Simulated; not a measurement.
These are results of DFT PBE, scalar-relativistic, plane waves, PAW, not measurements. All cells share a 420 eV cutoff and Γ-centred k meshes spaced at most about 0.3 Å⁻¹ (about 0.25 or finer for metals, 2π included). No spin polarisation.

Energies over the elements count from the elements' standard structures at the same level, with no fitted energy shifts.

All energies are static (0 K, no zero-point motion). The comparison covers the computed candidates alone.

A search for ZrSi4Pd gave 5 distinct relaxed structures. Coordination counts Si atoms around Pd and Zr (those within 1.25 times the shortest such distance or 1.15 times the sum of covalent radii). Cells relaxed within their symmetry can be saddle points.

Task: Which structure of ZrSi4Pd came out lowest?

Result: The one with space group P4/mmm (No. 123), reached from: Si4MoW type (P4/mmm). It has a = 3.418 Å, c = 7.959 Å, 15.5 Å³/atom, no gap on the mesh. Zr has 10 Si at 2.73–2.81 Å and 4 Zr at 3.42 Å; Si on its first site has 1 Pd at 2.54 Å, 5 Si at 2.74–2.87 Å and 4 Zr at 2.81 Å; Si on its second site is surrounded by 1 Si at 2.51 Å, 4 Pd at 2.72 Å, 1 Zr at 2.73 Å and 4 Si at 2.74 Å; around Pd lie 2 Si at 2.54 Å and 8 Si at 2.72 Å. Its energy over the elements is −0.32 eV/atom. A negative formation energy is needed for stability but isn't enough: competing phases decide. An observed structure of this formula, if there is one, may be missing.

```cif
data_structure
_symmetry_space_group_name_H-M 'P4/mmm'
_symmetry_Int_Tables_number 123
_cell_length_a 3.4180
_cell_length_b 3.4180
_cell_length_c 7.9592
_cell_angle_alpha 90.000
_cell_angle_beta 90.000
_cell_angle_gamma 90.000
_cell_volume 92.98
loop_
_atom_site_label
_atom_site_type_symbol
_atom_site_symmetry_multiplicity
_atom_site_Wyckoff_symbol
_atom_site_fract_x
_atom_site_fract_y
_atom_site_fract_z
_atom_site_occupancy
Zr1 Zr 1 a 0.00000 0.00000 0.00000 1
Si1 Si 2 h 0.50000 0.50000 0.18029 1
Si2 Si 2 g 0.00000 0.00000 0.65756 1
Pd1 Pd 1 d 0.50000 0.50000 0.50000 1
```

Task: How much higher is the P6/mmm structure with 26.8 Å³/atom and coordination Zr 2, Pd 8 (reached from: random cell)?

Result: 1.35 eV/atom. It has no gap on its mesh. It holds Si–Si nets (shortest 2.50 Å).

Task: How much higher is the P-6m2 structure with 16.0 Å³/atom and coordination Zr 6, Pd 6 (reached from: NbMoSe4 type (P-6m2))?

Result: 197 meV/atom. It has no gap on its mesh.

Some structure types and database cells were kept out of the candidates from the start, so a known form may be missing.
